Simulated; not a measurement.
Computed with DFT PBE, scalar-relativistic, plane waves, PAW. All cells share a 420 eV cutoff and Γ-centred k meshes spaced about 0.3 Å⁻¹ or finer (0.25 for metals, 2π included). No spin polarisation.

Temperature and zero-point effects are left out.

Two forms of BaCdCl₄ were relaxed alike.

A.

```
Ba Cd Cl
1.0
    -2.09787    3.69598    7.13762
     2.09787   -3.69598    7.13762
     2.09787    3.69598   -7.13762
Ba Cd Cl
1 1 4
Direct
  0.50000 0.50000 0.00000
  0.00000 0.00000 0.00000
  0.37385 0.11807 0.25578
  0.13771 0.88193 0.25578
  0.86229 0.11807 0.74422
  0.62615 0.88193 0.74422
```

B.

```
Ba Cd Cl
1.0
     4.89604    0.00000    0.00000
     0.00000    4.89604    0.00000
     0.00000    0.00000    7.13978
Ba Cd Cl
1 1 4
Cartesian
  2.4480 2.4480 3.5699
  0.0000 0.0000 0.0000
  2.4480 0.0000 5.5213
  0.0000 2.4480 1.6185
  2.4480 0.0000 1.6185
  0.0000 2.4480 5.5213
```

Problem. Which is lower in energy, and by how much?

Solution. B is lower, by 13 meV/atom. A has space group Immm (No. 71), 36.9 Å³/atom and a gap of 2.84 eV on its mesh; B has Ba and Cd ordered on fluorite sites, space group P4/mmm (No. 123), 28.5 Å³/atom and a gap of 1.85 eV. Counting Cl atoms around Ba and Cd (those within 1.25 times the shortest such distance or 1.15 times the sum of covalent radii; the shortest distance is added where it is long for a bond), A has Ba 8, Cd 4 and B has Ba 8, Cd 8 from 2.9 Å. In A, Ba has 8 Cl at 3.24 Å, 2 Ba at 4.20 Å and 4 Cd at 4.25 Å; Cd is surrounded by 4 Cl at 2.53 Å, 2 Cd at 4.20 Å and 4 Ba at 4.25 Å; Cl has 1 Cd at 2.53 Å and 2 Ba at 3.24 Å. In B, Ba is surrounded by 8 Cl at 3.13 Å; Cd is surrounded by 8 Cl at 2.93 Å; Cl has 2 Cd at 2.93 Å, 2 Ba at 3.13 Å, 1 Cl at 3.24 Å and 4 Cl at 3.46 Å. Both come from trial cells of a structure search, whose lowest cell (I-42m, 32.2 Å³/atom) lies 117 meV/atom below the lower of the two.

No dispersion correction is applied, so the spacing and binding between layers, chains or molecules are poorly described (Immm), and this can change margins and order among such cells. Kohn–Sham gaps at this level usually fall short of measured ones. Cells relaxed within their symmetry can be saddle points. Some structure types and database cells were kept out of the candidates from the start, so a known form may be missing.

Run times: 3 of the runs behind this (PBE cell relaxation; inputs of 6 atoms) took 42 s to 1.8 min of wall time each, on one thread of Arm Neoverse V2. Launch command: `dft run input.yaml --threads 1 --pin off --max-ram 2560MiB --backend cpu --events-out ev --progress --plain --runs-dir out`. The hosts were shared, so the times are rough. The program was a development build.
